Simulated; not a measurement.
Input

```yaml
crystal:
  lattice:
    - [2.7983438793, 0.0, 0.0]
    - [-1.3991719396, 2.423436888, 0.0]
    - [0.0, 0.0, 9.1256699771]
  atoms:
    - { symbol: Rh, position: [0.0, 1.0, 0.0] }
    - { symbol: Rh, position: [1.0, 1.0, 0.5] }
    - { symbol: Rh, position: [0.3333333333, 0.6666666667, 0.25] }
    - { symbol: Rh, position: [0.6666666667, 0.3333333333, 0.75] }
hamiltonian:
  xc: blyp
  pseudopotentials:
    kind: paw
    paw:
      Rh: "pseudopotentials/Rh.paw"
basis:
  ecutwfc: 420
  fft_grid_basis: typed
kpoints:
  mp_grid: { grid: [15, 15, 4], shift: [0, 0, 0] }
magnetization:
  spin_polarized: false
scf:
  occupations: { method: fermi_dirac, width: 0.1 }
  lower_state_search: "off"
output:
  stress: true
```

and its output:

```
Engine: dft, aarch64-unknown-linux-gnu
Pseudopotentials: kind: paw
Pseudopotential: Rh, paw, valence charge 17, recommended cutoff 420 eV (normal) 
Functional definition: BLYP
  parameter beta = 0.0042
  parameter a = 0.04918
  parameter b = 0.132
  parameter c = 0.2533
  parameter d = 0.349
  exchange = b88_x(beta = beta)
  correlation = lyp_c(a = a, b = b, c = c, d = d)
Crystal: 4 atoms, lattice volume = 61.887 Å³
Basis set: ecut = 420 eV, 1207 PW (Γ), exchange–correlation on 40×40×128 points (8 copies of the dense FFT grid, shifted against one another)
Bands: 41, of which v1, the nominal top of the filled ones, is band 34 counted from 1 (33 counted from 0)
Symmetry: 24 space group operations
Space group: P63/mmc (ITA 194), of the structure as read, at distance tolerance 4.0e-5 Å
k-points: 81 of 900
Non-local potential: Rh, projectors of the file, l = 0: 3, l = 1: 2, l = 2: 2, l = 3: 1
PAW form: soft (Blöchl's): semilocal exchange-correlation on the pseudo side does not see the compensation charge
PAW frozen core: Rh, regenerated for the run's functional, and the local potential with it (the file was generated under x = pbe(κ = 0.804, μ = 0.2195149727645171), c = pbe(β = 0.06672455060314922))
PAW one-centre angular grid: Rh, 590 points (default); XC on 64 Gauss nodes
Initial density: superposition of atomic densities (neutral atoms: chi_scale 0, normalization atom), corrected by the library's trained network
Initial wavefunctions: pseudopotential atomic-orbital guess
Functional: x = b88, c = lyp
SCF iter   1: F=—  HF=-25668.445377 eV  |F-HF|=—  |Δ(HF+E_count)|=         —  Δρ=1.54e-2  dr2=1.40e-1  ethr=1.77e-3  ⟨swp⟩=5.4  Hψ=10393  notcnv=0  defer=8
SCF iter   2: F=—  HF=-25668.422752 eV  |F-HF|=—  |Δ(HF+E_count)|=   2.26e-2  Δρ=7.19e-3  dr2=2.95e-2  ethr=2.06e-4  ⟨swp⟩=2.2  Hψ=5377  notcnv=0  defer=9
SCF iter   3: F=—  HF=-25668.420040 eV  |F-HF|=—  |Δ(HF+E_count)|=   2.71e-3  Δρ=1.83e-3  dr2=1.37e-3  ethr=4.34e-5  ⟨swp⟩=2.0  Hψ=4603  notcnv=0  defer=9
SCF iter   4: F=—  HF=-25668.420448 eV  |F-HF|=—  |Δ(HF+E_count)|=   4.09e-4  Δρ=2.97e-4  dr2=3.95e-5  ethr=2.02e-6  ⟨swp⟩=2.5  Hψ=4805  notcnv=0  defer=9
SCF iter   5: F=—  HF=-25668.420483 eV  |F-HF|=—  |Δ(HF+E_count)|=   3.47e-5  Δρ=1.09e-4  dr2=6.01e-6  ethr=5.80e-8  ⟨swp⟩=2.0  Hψ=5718  notcnv=0  defer=9
SCF iter   6: F=—  HF=-25668.420484 eV  |F-HF|=—  |Δ(HF+E_count)|=   1.42e-6  Δρ=2.84e-5  dr2=4.10e-7  ethr=8.83e-9  ⟨swp⟩=2.0  Hψ=4818  notcnv=0  defer=9
SCF iter   7: F=-25668.420485 eV  HF=-25668.420485 eV  |F-HF|=8.73e-11  |Δ(HF+E_count)|=   5.31e-8  Δρ=4.74e-6  dr2=1.05e-8  ethr=1.47e-10  ⟨swp⟩=4.0  Hψ=10877  notcnv=0
SCF 1 converged in 7 iterations: F = -25668.420485 eV  dr2 = 1.05e-8
SCF converged after 7 iterations
Free energy (F): -25668.420485 eV
Harris-Foulkes:  -25668.420485 eV  (|F-HF|=8.73e-11)
Internal energy: -25668.181525 eV  (E = F + TS)
E sigma→0 (E₀):  -25668.301005 eV
Entropy (-TS):   -0.238959 eV (-59.740 meV/atom)
Fermi energy:    19.694513 eV
--- Per-component energies (eV) ---
  E_band       = -493.180082
  E_kinetic    = 2285.874664
  E_local      = -6847.563611  (includes V_loc(G=0)·N_el)
  E_nonlocal   = 1420.711311
  E_hartree    = 2409.578004
  E_xc         = -871.031643
  E_vxc        = -1090.081859  (∫ρ·V_xc dr)
  E_paw        = -14418.981862  (= ΣΔE_a)
  E_vpaw       = -1081.286602  (= ΣTr[D̂ρ^β])
  E_aug_tail   = 0.003419  (compensation charges beyond the density's cutoff)
  E_ewald      = -9647.124094
  E_core_change = 0.352286  (= ΣΔE_core)
  E_smearing   = -0.238959  (= −TS)
  E_closure    = 0.000000  (closes the sum)
  Σ components = -25668.420485   (vs F -25668.420485, Δ=0.00e0)
--- Stress (GPa, compression-positive) ---
       -7.421571       0.000000       0.000000
       -0.000000      -7.421571       0.000000
        0.000000       0.000000      -7.535218
  P = ⅓ Tr σ = -7.4595 GPa (-74.595 kbar)
```

Time and hardware: the BLYP equation of state behind this (4 atoms in its input) took 4.3 s of wall time on 2 threads of Arm Neoverse V1. The host was shared, so the time is rough. The program was a development build.
